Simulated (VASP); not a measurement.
# VASP 6.6.1, PBE single-point calculation, MgTe (strained zincblende)

INCAR

```
PREC = Accurate
ENCUT = 520
IBRION = -1
NBANDS = 11
LREAL = .FALSE.
SIGMA = 0.02
LWAVE = .FALSE.
EDIFF = 1E-7
LASPH = .TRUE.
GGA = PE
NSW = 0
ISMEAR = -1
NELM = 120
LCHARG = .FALSE.
ISIF = 2
```

KPOINTS

```
KPOINTS created by Atomic Simulation Environment
0
Gamma
8 8 8
0 0 0
```

KPOINTS_OPT

```
special points
6
Reciprocal
0.0000000000 0.0000000000 0.0000000000 1
-0.5000000000 -0.5000000000 0.0000000000 1
-0.3750000000 -0.3750000000 0.2500000000 1
-0.3750000000 0.0000000000 0.3750000000 1
0.0000000000 0.0000000000 0.5000000000 1
-0.5000000000 -0.2500000000 0.2500000000 1
```

POSCAR

```
Mg Te
 1.0000000000000000
     0.1154045211000000    3.2515227200000001    3.2515227200000001
     3.2515227200000001    0.1154045211000000    3.2515227200000001
     3.2515227200000001    3.2515227200000001    0.1154045211000000
 Mg  Te
   1   1
Cartesian
  0.0222724647151454  0.0222724647151454  0.0222724647151454
  1.6323400255598548  1.6323400255598548  1.6323400255598550
```

VASP ran with the recommended PBE PAW datasets (8 valence electrons in the cell).

Command

```
mpirun -np 1 vasp_std
```

From OUTCAR

```
k-points           NKPTS =     65   k-points in BZ     NKDIM =     65   number of bands    NBANDS=     11

   NELECT =       8.0000    total number of electrons

   dimension x,y,z NGX =    36 NGY =   36 NGZ =   36
   dimension x,y,z NGXF=    72 NGYF=   72 NGZF=   72

  energy-cutoff  :      520.00
  volume of cell :       65.09
      direct lattice vectors                 reciprocal lattice vectors
     0.115404521  3.251522720  3.251522720    -0.162212762  0.156652771  0.156652771
     3.251522720  0.115404521  3.251522720     0.156652771 -0.162212762  0.156652771
     3.251522720  3.251522720  0.115404521     0.156652771  0.156652771 -0.162212762

 k-points in reciprocal lattice and weights: KPOINTS created by Atomic Simulation Env
   0.00000000  0.00000000  0.00000000       0.002
   0.12500000  0.00000000 -0.00000000       0.012
   0.25000000  0.00000000 -0.00000000       0.012
   0.37500000 -0.00000000 -0.00000000       0.012
   0.50000000  0.00000000 -0.00000000       0.006
   0.12500000  0.12500000  0.00000000       0.012
   0.25000000  0.12500000  0.00000000       0.023
   0.37500000  0.12500000  0.00000000       0.023
   ...

 E-fermi :   2.6693

 k-point     1 :       0.0000    0.0000    0.0000
  band No.  band energies     occupation
      1      -8.1613      2.00000
      2       1.9038      2.00000
      3       2.2724      2.00000
      4       2.2724      2.00000
      5       4.6620      0.00000
      6       7.3551      0.00000
      7       7.8288      0.00000
      8       7.8288      0.00000
      9      10.7942      0.00000
     10      10.7942      0.00000
     11      11.0022      0.00000

 k-point     2 :       0.1250    0.0000   -0.0000
  band No.  band energies     occupation
      1      -8.0775      2.00000
      2       1.4030      2.00000
      3       1.8913      2.00000
      4       2.1834      2.00000
      5       5.2756      0.00000
      6       7.5983      0.00000
      7       7.7287      0.00000
      8       7.9956      0.00000
      9      10.1887      0.00000
     10      10.3485      0.00000
     11      11.5238      0.00000

 k-point     3 :       0.2500    0.0000   -0.0000
  band No.  band energies     occupation
      1      -7.8579      2.00000
      2       0.1541      2.00000
      3       1.7305      2.00000
      4       1.9896      2.00000
      5       5.6006      0.00000
      6       7.7557      0.00000
      7       8.0804      0.00000
      8       8.4669      0.00000
      9      10.0194      0.00000
     10      10.4348      0.00000
     11      11.0272      0.00000

 k-point     4 :       0.3750   -0.0000   -0.0000
  band No.  band energies     occupation
      1      -7.6071      2.00000
      2      -0.8095      2.00000
      3       1.6016      2.00000
      4       1.8190      2.00000
      5       5.4298      0.00000
      6       7.6096      0.00000
      7       7.8463      0.00000
      8       9.3473      0.00000
      9      10.7958      0.00000
     10      11.4249      0.00000
     11      11.6272      0.00000

 k-point     5 :       0.5000    0.0000   -0.0000
  band No.  band energies     occupation
      1      -7.4911      2.00000
      2      -1.1735      2.00000
      3       1.5531      2.00000
      4       1.7537      2.00000
      5       5.3338      0.00000
      6       7.4918      0.00000
      7       7.7227      0.00000
      8       9.4719      0.00000
      9      11.9098      0.00000
     10      12.5399      0.00000
     11      12.9116      0.00000

 k-point     6 :       0.1250    0.1250    0.0000
  band No.  band energies     occupation
      1      -8.0536      2.00000
      2       1.3133      2.00000
      3       1.8179      2.00000
      4       2.0436      2.00000
      5       5.5959      0.00000
      6       7.1016      0.00000
      7       8.0316      0.00000
      8       8.2847      0.00000
      9       9.4472      0.00000
     10      10.9971      0.00000
     11      11.9103      0.00000

 k-point     7 :       0.2500    0.1250    0.0000
  band No.  band energies     occupation
      1      -7.8820      2.00000
      2       0.4474      2.00000
      3       1.5486      2.00000
      4       1.8263      2.00000
      5       6.0613      0.00000
      6       7.1906      0.00000
      7       8.2629      0.00000
      8       8.4018      0.00000
      9       9.5388      0.00000
     10      10.9694      0.00000
     11      12.1622      0.00000

 k-point     8 :       0.3750    0.1250    0.0000
  band No.  band energies     occupation
      1      -7.6382      2.00000
      2      -0.4958      2.00000
      3       1.3820      2.00000
      4       1.5451      2.00000
      5       5.9315      0.00000
      6       7.4622      0.00000
      7       8.2926      0.00000
      8       8.6886      0.00000
      9      10.5863      0.00000
     10      11.5850      0.00000
     11      12.0891      0.00000

 k-point     9 :       0.5000    0.1250    0.0000
  band No.  band energies     occupation
      1      -7.4661      2.00000
      2      -1.0295      2.00000
      3       1.2264      2.00000
      4       1.4666      2.00000
      5       5.8323      0.00000
      6       7.2719      0.00000
      7       8.0155      0.00000
      8       9.8194      0.00000
      9      11.2273      0.00000
     10      12.2742      0.00000
     11      12.7080      0.00000

 k-point    10 :      -0.3750    0.1250    0.0000
  band No.  band energies     occupation
      1      -7.4993      2.00000
      2      -0.9261      2.00000
      3       1.1648      2.00000
      4       1.5954      2.00000
      5       5.9065      0.00000
      6       7.3539      0.00000
      7       7.9129      0.00000
      8       9.4411      0.00000
      9      10.8563      0.00000
     10      11.6449      0.00000
     11      13.0579      0.00000

 k-point    11 :      -0.2500    0.1250   -0.0000
  band No.  band energies     occupation
      1      -7.7096      2.00000
      2      -0.2313      2.00000
      3       1.2999      2.00000
      4       1.8051      2.00000
      5       6.0740      0.00000
      6       7.5990      0.00000
      7       7.9727      0.00000
      8       8.3934      0.00000
      9       9.5997      0.00000
     10      11.5790      0.00000
     11      12.3854      0.00000

 k-point    12 :      -0.1250    0.1250    0.0000
  band No.  band energies     occupation
      1      -7.9445      2.00000
      2       0.7333      2.00000
      3       1.6296      2.00000
      4       1.9956      2.00000
      5       5.8312      0.00000
      6       7.3902      0.00000
      7       7.8631      0.00000
      8       8.3623      0.00000
      9       9.4252      0.00000
     10      10.6404      0.00000
     11      12.3985      0.00000

 k-point    13 :       0.2500    0.2500    0.0000
  band No.  band energies     occupation
      1      -7.7714      2.00000
      2       0.1824      2.00000
      3       1.2985      2.00000
      4       1.5831      2.00000
      5       6.0411      0.00000
      6       6.4863      0.00000
      7       8.8062      0.00000
      8       9.3996      0.00000
      9       9.4445      0.00000
     10      11.6170      0.00000
     11      13.6289      0.00000

 k-point    14 :       0.3750    0.2500    0.0000
  band No.  band energies     occupation
      1      -7.5751      2.00000
      2      -0.3824      2.00000
      3       1.1147      2.00000
      4       1.1968      2.00000
      5       5.7400      0.00000
      6       6.7563      0.00000
      7       8.7847      0.00000
      8       9.5545      0.00000
      9      10.9249      0.00000
     10      12.3523      0.00000
     11      13.5326      0.00000

 k-point    15 :       0.5000    0.2500    0.0000
  band No.  band energies     occupation
      1      -7.4015      2.00000
      2      -0.7626      2.00000
      3       0.6313      2.00000
      4       1.1313      2.00000
      5       5.6801      0.00000
      6       7.6689      0.00000
      7       8.7480      0.00000
      8       9.2786      0.00000
      9      11.4787      0.00000
     10      12.7320      0.00000
     11      13.4336      0.00000

 k-point    16 :      -0.3750    0.2500   -0.0000
  band No.  band energies     occupation
      1      -7.3712      2.00000
      2      -0.7706      2.00000
      3       0.3191      2.00000
      4       1.3034      2.00000
      5       5.9240      0.00000
      6       7.8844      0.00000
      7       8.8992      0.00000
      8       9.4104      0.00000
      9      10.5885      0.00000
     10      11.1006      0.00000
     11      13.5997      0.00000

 ...

  Total        0.8636986      0.8636986      0.8636986     -0.2691175     -0.2691175     -0.2691175
  in kB       21.2584539     21.2584539     21.2584539     -6.6238639     -6.6238639     -6.6238639
  external PRESSURE =      21.2584539 kB  Pullay stress =       0.0000000 kB

 POSITION                                       TOTAL-FORCE (eV/Angst)
 -----------------------------------------------------------------------------------
      0.02227      0.02227      0.02227         0.005313      0.005313      0.005313
      1.63234      1.63234      1.63234        -0.005313     -0.005313     -0.005313
 -----------------------------------------------------------------------------------
    total drift:                               -0.000015     -0.000015     -0.000015

  FREE ENERGIE OF THE ION-ELECTRON SYSTEM (eV)
  ---------------------------------------------------
  free  energy   TOTEN  =        -6.3653040802 eV

  energy  without entropy=       -6.3653040802  energy(sigma->0) =       -6.36530408
```

```json
{"gap between bands v and c": "2.39 eV", "least direct gap": "2.39 eV", "pressure": "2.1 GPa"}
```

Band v is the last that the valence electrons fill when counted band by band, and c is the next.

The run took about 39 s on one core of a shared host (Intel Xeon Platinum 8488C) and held 0.25 GiB at most.
